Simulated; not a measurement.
Here is an unrelaxed guess for TiAsS₃.

```
Ti As S
1.0
     4.54748    0.00000    0.00000
     0.00000    4.54748    0.00000
     0.00000    0.00000    4.54748
Ti As S
1 1 3
Direct
  0.50000 0.50000 0.50000
  0.00000 0.00000 0.00000
  0.50000 0.00000 0.00000
  0.00000 0.50000 0.00000
  0.00000 0.00000 0.50000
```

All numbers below come from DFT PBE, scalar-relativistic, plane waves, PAW. Plane waves to 420 eV, a k mesh through Γ of 4×4×4 on the computed 5-atom cell and Gaussian smearing (0.10 eV); collinear spin from starting moments 1.0 0.0 0.0 0.0 0.0 μB.

The zero of energy is the elements' standard structures at the same level; no fitted shifts are applied.

**Question.** How far from equilibrium is it?

**Answer.** The pressure is 7.5 GPa (it wants to expand), the largest force is 0.00 eV/Å (symmetry fixes the atoms), and the energy is +0.39 eV/atom against the elements. The shortest distance is 2.27 Å.

**Question.** How much does it gain on relaxing, and where does it end?

**Answer.** Relaxing gains under 0.1 eV/atom (the start's value is from the coarse mesh, so the gain is rough) in 6 ionic steps and ends at +0.31 eV/atom on the finer mesh. The symmetry stays Pm-3m (No. 221). The end has the cubic perovskite type. The volume per atom grows by 9.7 %, from 18.8 to 20.6 Å³. The shortest distance goes from 2.27 Å (As–S) to 2.34 Å (As–S). Conventional cell: a = 4.690 Å. Around Ti lie 12 S at 3.32 Å; around As lie 6 S at 2.34 Å; S is surrounded by 2 As at 2.34 Å, 4 Ti at 3.32 Å and 8 S at 3.32 Å.

The last run used collinear spin, an 8×8×8 mesh for its 5-atom cell and Gaussian smearing of 0.10 eV. The reference forms of As and S are held partly by dispersion forces, which this level lacks. The magnetic state reached may not be the lowest. The relaxation can't lower the symmetry of the start. Symmetry constrained the relaxation, so the result can be a saddle point. Another cell of TiAsS3 relaxed alike but without spin, in P4mm, lies 0.84 eV/atom lower, so this cell isn't the stable form at this level.

Wall time of the runs with 5 atoms in the input, where recorded: PBE single point, 7.5 s; PBE cell relaxation (3 runs), 21 s to 1.8 min each. They ran on one thread of Arm Neoverse V1. Launch command: `dft run input.yaml --threads 1 --pin off --max-ram 2560MiB --backend cpu --events-out ev --progress --plain --runs-dir out`. The times give a sense of scale, and aren't a controlled comparison. The hosts were shared with other jobs. The program was a development build.
